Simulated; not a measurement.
Method: r²SCAN, scalar-relativistic; collinear spin; PAW, 500 eV, Γ-centred 10×10×10 mesh, 0.05 eV Gaussian smearing. The datasets are the program's generated set soft_2.

A compound XNi2Si2 has these computed properties.

```
Space group                                           : I4/mmm (No. 139)
Conventional cell                                     : a = 3.885 Å, b = 3.885 Å, c = 9.449 Å, α = 90.00°, β = 90.00°, γ = 90.00°
Volume                                                : 14.26 Å³/atom
Band gap                                              : zero (metallic)
Density of states at the Fermi level                  : 0.61 states/(eV·atom)
Magnetic state                                        : weakly polarised
Site spin moments                                     : Ni 0.06 μB
Bader charges                                         : X 1.71; Ni -0.64; Si -0.22 e
f electrons (orthogonalised atomic orbitals)          : X 13.99
Formation energy from the elements (0 K, uncorrected) : -0.85 eV/atom
Bulk modulus (Birch–Murnaghan)                        : 152 GPa
Pressure derivative B0′                               : 4.6
```

Sites: X on 2a, Ni on 4d, Si on 4e.

Q: Which element is X?
A. Hf
B. Tm
C. Yb
D. Lu

A: D. X is Lu, so the compound is LuNi2Si2.

The start was a prototype's sites filled with these elements; the Crystallography Open Database holds the compound in this structure.

Spin–orbit coupling, which matters for such heavy elements, is left out. The run wasn't fully tested for a lower electronic state. So small a moment in a metal hangs on mesh and smearing, and semilocal functionals can overstate it, so the real crystal may have none. Site moments are of spin, integrated over atomic spheres.

Run times: 6 of the runs behind this (inputs of 5 atoms) took 2 to 3.9 min of wall time each (median 2.9 min), on 4 threads of Arm Neoverse V1. Launch command: `dft run input.yaml --threads 4 --pin off --max-ram 8192MiB --backend cpu --events-out ev --progress --plain --runs-dir out`. The hosts were shared, so the times are rough. The program was a development build.
